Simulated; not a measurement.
BAs (honeycomb monolayer): an output whose functional has been blanked. Cell and atoms come from a relaxation with r2SCAN.

```xyz
2
Lattice="3.3657 0.0000 0.0000 -1.6829 2.9148 0.0000 0.0000 0.0000 24.6000" Properties=species:S:1:pos:R:3 pbc="T T F"
B     0.0000    1.9432    8.1999
As    1.6829    0.9716    8.2001
```
Two periodic directions, a and b.

```
Pseudopotential: B, paw, valence charge 3, recommended cutoff 420 eV
Pseudopotential: As, paw, valence charge 15, recommended cutoff 420 eV
Crystal: 2 atoms, lattice volume = 241.334 Å³
Basis set: ecut = 420 eV, 4751 PW (Γ)
Bands: 13, of which v1, the nominal top of the filled ones, is band 9 counted from 1 (8 counted from 0)
Symmetry: 12 space group operations
Space group: P-6m2 (ITA 187)
k-points: 7 of 36 (time reversal used)
hybrid outer 1: dexx = +8.154e-3 eV, tail = 5.10e-5 eV
hybrid outer 2: dexx = +3.165e-7 eV, tail = 2.30e-8 eV, Δε = 1.56e-3 eV
hybrid SCF converged: 2 outer / 12 inner (+3 warm-up)
Free energy (F): -5012.605448 eV
Fermi energy:    -5.485071 eV
--- Per-component energies (eV) ---
  E_band       = -546.305818
  E_kinetic    = 148.681488
  E_local      = -18424.864736
  E_nonlocal   = -658.119682
  E_hartree    = 9165.176514
  E_xc         = -84.799658
  E_vxc        = -89.255303
  E_exx        = -73.778292
  E_paw        = -1866.456020
  E_vpaw       = 294.458450
  E_ewald      = 6782.356158
  E_core_change = -0.801228
--- 2D stress c σ (N/m, compression-positive) ---
       -0.151289       0.000000       0.000000
        0.000000      -0.151289       0.000000
        0.000000       0.000000       0.000000
  P = ½ c Tr σ = -0.1513 N/m
--- Band table (eV; the first three rows and the last of 7) ---
  k-point 0: bands = […, -44.6488, -44.6488, -21.1074, -10.1806, -7.4563, -7.4563, -0.8326, -0.0221, 0.0762, 0.5279]
  k-point 1: bands = […, -44.6502, -44.6492, -20.6756, -9.6697, -9.6442, -8.2210, -0.3853, -0.2575, 0.4618, 1.0063]
  k-point 2: bands = […, -44.6528, -44.6498, -19.4613, -13.0360, -9.3161, -8.2093, -1.2466, -0.7896, 1.1026, 1.9290]
  k-point 6: bands = […, -44.6531, -44.6519, -17.7314, -14.6494, -12.4162, -5.4851, -3.7455, 2.1555, 2.9009, 4.3916]
```

Levels at the listed points, from bands.tsv (eV from the Fermi energy, bands near the gap, counted from 0):
```tsv
# k_distance	band_4	band_5	band_6	band_7	band_8	band_9	band_10	band_11	band_12
# fermi_ev = -5.485071
# [0, 0, 0] at k_distance = 0.000000
# [0.5, 0, 0] at k_distance = 1.077812
# [0.3333333333, 0.3333333333, 0] at k_distance = 1.700086
# levels_relative_to = fermi_ev
0.000	-39.164	-15.622	-4.696	-1.971	-1.971	4.652	5.463	5.561	6.013
1.078	-39.165	-12.846	-9.491	-4.261	-1.256	2.531	3.878	8.705	9.199
1.700	-39.167	-12.246	-9.164	-6.931	0.000	1.740	7.641	8.386	9.877
```
In order the rows are Γ, M, K.

Q: Which functional gave these numbers?
A. LDA
B. Hartree-Fock
C. PBE0
D. HSE06

A: C. PBE0. The exchange loop and the term E_exx show exact exchange. The PBE0 gap is direct at K: 1.74 eV. Among hybrids the size of the gap and of E_exx follows the share and range of exact exchange. The stress of a hybrid is loosely converged here. Within one family of functionals the choice rests on the size of the gap and stress, not on a line of the log.

It took 19 s on 1 × NVIDIA H100 80GB HBM3 with 2 threads of AMD EPYC 7R13 Processor (Zen 3) (shared host); peak host memory 2.6 GiB.

Values at 0 K without nuclear motion; spin polarisation is off, and the phase may be a hypothetical one.

The runs are scalar-relativistic, without spin-orbit coupling.

The meshes of the hybrids are coarse, so their gaps aren't converged to the digits shown.
